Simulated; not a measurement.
**Ti6Ge5 at a changed volume — field gradients at the nuclei**

The cell is a refined structure from the COD, relaxed with PBE at fixed cell and then changed (volume scaled by 1.02, ions relaxed).

Space group Ibam (No. 72); a = 8.0067, b = 17.0270, c = 5.2677 Å.

| site | Wyckoff | site symmetry | x | y | z |
| --- | --- | --- | --- | --- | --- |
| Ti1 | 8j | ..m | 0.1127 | 0.1415 | 0.0000 |
| Ti5 | 8j | ..m | 0.2420 | 0.4372 | 0.0000 |
| Ti9 | 8g | .2. | 0.5000 | 0.8084 | 0.2500 |
| Ge13 | 8j | ..m | 0.2995 | 0.2892 | 0.0000 |
| Ge17 | 8j | ..m | 0.4025 | 0.0682 | 0.0000 |
| Ge21 | 4a | 222 | 0.0000 | 0.0000 | 0.7500 |

One atom of each set is listed; the run and its k-mesh use a cell of 22 atoms with edges of 9.77, 9.77, 9.77 Å.

The numbers come from a DFT calculation (PBE, plane waves and PAW, scalar-relativistic, 420 eV cutoff, Γ-centred 8×8×8 k-points, Fermi–Dirac smearing 0.05 eV).

V_zz is the principal component of the electric field gradient with the largest magnitude, η = (V_xx − V_yy)/V_zz and C_Q = eQV_zz/h.

⁴⁹Ti: I = 7/2, Q = 247.0 mb; Ge-73: I = 9/2, Q = -196.0 mb. Quadrupole moments are those of Pyykkö's year-2017 table.

| site | atoms | first shell | V_xx, V_yy, V_zz (10²¹ V/m²) | η | C_Q (MHz) |
| --- | --- | --- | --- | --- | --- |
| Ti1 | 4 | 7 Ge at 2.63–2.97 Å; also 7 Ti at 3.18–3.26 Å | -0.47, -1.57, 2.04 | 0.54 | 12.2 |
| Ti5 | 4 | 7 Ge at 2.51–2.88 Å; also 4 Ti at 3.18–3.21 Å | 0.43, 2.02, -2.45 | 0.65 | -14.6 |
| Ti9 | 4 | 6 Ge at 2.60–2.76 Å, 2 Ti at 2.63 Å | 0.17, 2.93, -3.10 | 0.89 | -18.5 |
| Ge13 | 4 | 9 Ti at 2.56–2.97 Å, 2 Ge at 3.06 Å | 2.35, 8.64, -10.98 | 0.57 | 52.1 |
| Ge17 | 4 | 7 Ti at 2.51–2.88 Å, 3 Ge at 2.80–3.06 Å; also 2 Ge at 3.51 Å | 4.78, 6.24, -11.02 | 0.13 | 52.2 |
| Ge21 | 2 | 2 Ge at 2.63 Å, 8 Ti at 2.67–2.89 Å | 0.43, 9.42, -9.84 | 0.91 | 46.7 |

At Ge17 V_zz points along its shortest bond, to Ti (within 11°).

The run finds no gap above 0.1 eV (a metal, or nearly one), so the gradients can move by 10 % or more with the k-mesh.

Run time: a run of the calculation behind this (22 atoms in its input) took 4.1 min of wall time on 4 threads of Arm Neoverse V1, with a peak memory of 5 GiB. Command: `dft run input.yaml --threads 4 --pin off --max-ram 8192MiB --backend cpu --events-out ev --progress --plain --runs-dir out`. The host was shared, so the time is rough. The program was a development build.
